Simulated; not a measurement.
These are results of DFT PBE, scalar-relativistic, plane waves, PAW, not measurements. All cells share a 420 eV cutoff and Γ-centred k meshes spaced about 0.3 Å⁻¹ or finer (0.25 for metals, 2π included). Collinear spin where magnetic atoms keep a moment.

All energies are static (0 K, no zero-point motion).

Compare these two cells of RuAuCl4, each relaxed at this level.

A. (ferromagnetic moments up to 0.4 μB)

Space group P-43m (No. 215). a = 5.558 Å, b = 5.558 Å, c = 5.558 Å, α = 90.00°, β = 90.00°, γ = 90.00°
```json
{"atom": "Ru", "site": "1b", "symmetry": "-43m", "x": "0.5000", "y": "0.5000", "z": "0.5000"}
{"atom": "Au", "site": "1a", "symmetry": "-43m", "x": "0.0000", "y": "0.0000", "z": "0.0000"}
{"atom": "Cl", "site": "4e", "symmetry": ".3m", "x": "0.2661", "y": "0.2661", "z": "0.2661"}
```

B. (ferromagnetic moments up to 1.6 μB)

Space group Cmmm (No. 65). a = 7.240 Å, b = 8.647 Å, c = 7.239 Å, α = 90.00°, β = 90.00°, γ = 90.00°
```
atom  site  symmetry       x       y       z
  Ru    2a       mmm  0.0000  0.0000  0.0000
  Au    2d       mmm  0.0000  0.0000  0.5000
  Cl    8o       .m. 0.7791  0.0000  0.7708
```

Problem. Which form is favoured at zero pressure, and by what margin per atom?

Solution. B is lower, by 121 meV/atom. A has space group P-43m (No. 215), 28.6 Å³/atom and no gap on its mesh; B has space group Cmmm (No. 65), 37.8 Å³/atom and no gap. In A, around Ru lie 4 Cl at 2.25 Å; Au has 4 Cl at 2.56 Å; around Cl lie 1 Ru at 2.25 Å and 1 Au at 2.56 Å. In B, Ru has 4 Cl at 2.30 Å; Au has 4 Cl at 2.53 Å; around Cl lie 1 Ru at 2.30 Å and 1 Au at 2.53 Å. Both come from trial cells of a structure search, whose lowest cell (Cmmm, 26.0 Å³/atom) lies 174 meV/atom below the lower of the two.

No dispersion correction is applied, so the spacing and binding between layers, chains or molecules are poorly described (Cmmm), and this can change margins and order among such cells. Spin–orbit coupling, which can matter for Au, is left out. The magnetic state reached may not be the lowest. Cells relaxed within their symmetry can be saddle points. Some candidate types were left out of the draw beforehand, so a known form may be missing.

Time and hardware: 3 of the runs behind this (PBE cell relaxation; inputs of 6 atoms) took 5.1 to 17 min of wall time each, on one thread of Intel Xeon at 2.5 GHz (Skylake/Cascade Lake). Launch command: `dft run input.yaml --threads 1 --pin off --max-ram 2560MiB --backend cpu --events-out ev --progress --plain --runs-dir out`. The hosts were shared, so the times are rough. The program was a development build.
